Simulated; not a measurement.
The guess for Nb5N was proposed by analogy with related compounds (I4/m, No. 87). Its size is a guess.

```
Nb N
1.0
    -3.30000    3.30000    2.07500
     3.30000   -3.30000    2.07500
     3.30000    3.30000   -2.07500
Nb N
5 1
Cartesian
  0.0000 0.0000 0.0000
  3.9600 1.3200 0.0000
  1.3200 2.6400 0.0000
  -0.6600 1.9800 2.0750
  1.9800 0.6600 2.0750
  0.0000 0.0000 2.0750
```

Computed with DFT PBE, scalar-relativistic, plane waves, PAW. Cutoff 420 eV, Gaussian smearing, Γ-centred meshes. Cell and atoms relax first on a coarse mesh, the cell is then made exact in the group found at 0.06 to 0.08 Å, and last on a converged mesh; the steps can't lower the symmetry of their start. No spin polarisation.

A guess keeps its type if space group and coordination stay and the shape of the cell changes little (axis ratios within about 15 %, angles within 6°); the volume may change.

Question: Does this structure survive the relaxation?

Answer: It keeps its type. The symmetry stays I4/m (No. 87). The volume per atom grows by 7.8 %, from 15.1 to 16.2 Å³. The shortest distance goes from 2.08 Å (Nb–N) to 2.12 Å (Nb–N). The ratio c/a of the conventional cell changes by a factor of 1.11. Counting neighbours within 15 % of an atom's shortest distance, the start has N 6, Nb 1/2 and the end N 6, Nb 1/2.

The last run used an 8×8×8 mesh for its 6-atom cell and Gaussian smearing of 0.10 eV. A structure relaxed within its symmetry needn't be a true minimum. Another cell of the same search, in I4/mmm, lies 87 meV/atom lower, so this cell isn't the stable form at this level.

In counts of neighbours, a slash parts the counts of unlike sites.

Wall times with 6 atoms in the input, where recorded: PBE single point, 24 s; PBE cell relaxation (3 runs), 42 s to 4.6 min each. They ran on one thread of Arm Neoverse V1. Launch command: `dft run input.yaml --threads 1 --pin off --max-ram 2560MiB --backend cpu --events-out ev --progress --plain --runs-dir out`. This isn't a like-for-like benchmark. The hosts were shared with other jobs. The program was a development build.
